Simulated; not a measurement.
A trial form of Ti2TeAs4

Level of theory: DFT PBE, scalar-relativistic, plane waves, PAW. Cutoff 420 eV, Gaussian smearing, Γ-centred meshes. Cell and atoms relax first on a coarse mesh, the cell is then made exact in the group found at 0.06 to 0.08 Å, and last on a converged mesh; the steps can't lower the symmetry of their start. No spin polarisation.

This trial cell of Ti2TeAs4 was written down by chemical analogy (Fd-3m, No. 227). Its size is a guess.

```cif
data_structure
_symmetry_space_group_name_H-M 'Fd-3m:1'
_symmetry_Int_Tables_number 227
_cell_length_a 10.6600
_cell_length_b 10.6600
_cell_length_c 10.6600
_cell_angle_alpha 90.000
_cell_angle_beta 90.000
_cell_angle_gamma 90.000
_cell_volume 1211.36
loop_
_atom_site_label
_atom_site_type_symbol
_atom_site_symmetry_multiplicity
_atom_site_Wyckoff_symbol
_atom_site_fract_x
_atom_site_fract_y
_atom_site_fract_z
_atom_site_occupancy
Ti1 Ti 16 d 0.12500 0.62500 0.12500 1
Te1 Te 8 a 0.50000 0.00000 0.50000 1
As1 As 32 e 0.86500 0.13500 0.13500 1
```

Formation energies are uncorrected and refer to the elements' standard structures at the same level.

Question: Which structure results?

Answer: The symmetry stays Fd-3m (No. 227). The end has the spinel type. The volume per atom grows by 12.3 %, from 21.6 to 24.3 Å³. The shortest distance goes from 2.49 Å (Te–As) to 2.60 Å (Ti–As). Conventional cell: a = 11.081 Å. Ti is surrounded by 6 As at 2.60 Å; Te is surrounded by 4 As at 2.72 Å; As has 3 Ti at 2.60 Å and 1 Te at 2.72 Å.

```
CELL_PARAMETERS angstrom
0.00000 5.54054 5.54054
5.54054 0.00000 5.54054
5.54054 5.54054 0.00000
ATOMIC_POSITIONS crystal
Ti 0.12500 0.12500 0.12500
Ti 0.12500 0.62500 0.12500
Ti 0.62500 0.12500 0.12500
Ti 0.12500 0.12500 0.62500
Te 0.50000 0.50000 0.50000
Te 0.75000 0.75000 0.75000
As 0.92557 0.35814 0.35814
As 0.35814 0.35814 0.92557
As 0.35814 0.92557 0.35814
As 0.35814 0.35814 0.35814
As 0.89186 0.32443 0.89186
As 0.89186 0.89186 0.32443
As 0.89186 0.89186 0.89186
As 0.32443 0.89186 0.89186
```

Question: How does it come out in energy, and is it a metal?

Answer:

* Formation energy: −0.25 eV/atom
* Gap on the 6×6×6 mesh of the 14-atom cell: 0 eV (the bands overlap slightly)

The last run used Gaussian smearing of 0.10 eV. These runs have no spin–orbit coupling, which can matter for Te. The zero gap may come from the functional, which often closes small gaps, or the cell may be a true semimetal. The reference forms of As and Te are held partly by dispersion forces, which this level lacks. A structure relaxed within its symmetry needn't be a true minimum. Another cell of the same search, in P-1, lies 115 meV/atom lower, so this cell isn't the stable form at this level.

Wall-clock times, where recorded: PBE single point (14 atoms), 2.9 min; PBE cell relaxation (3 runs, 7 to 14 atoms), 96 s to 7.2 min each. They ran on one thread of Intel Xeon at 2.5 GHz (Skylake/Cascade Lake). Launch command: `dft run input.yaml --threads 1 --pin off --max-ram 2560MiB --backend cpu --events-out ev --progress --plain --runs-dir out`. The times give a sense of scale, and aren't a controlled comparison. The hosts were shared with other jobs. The program was a development build.
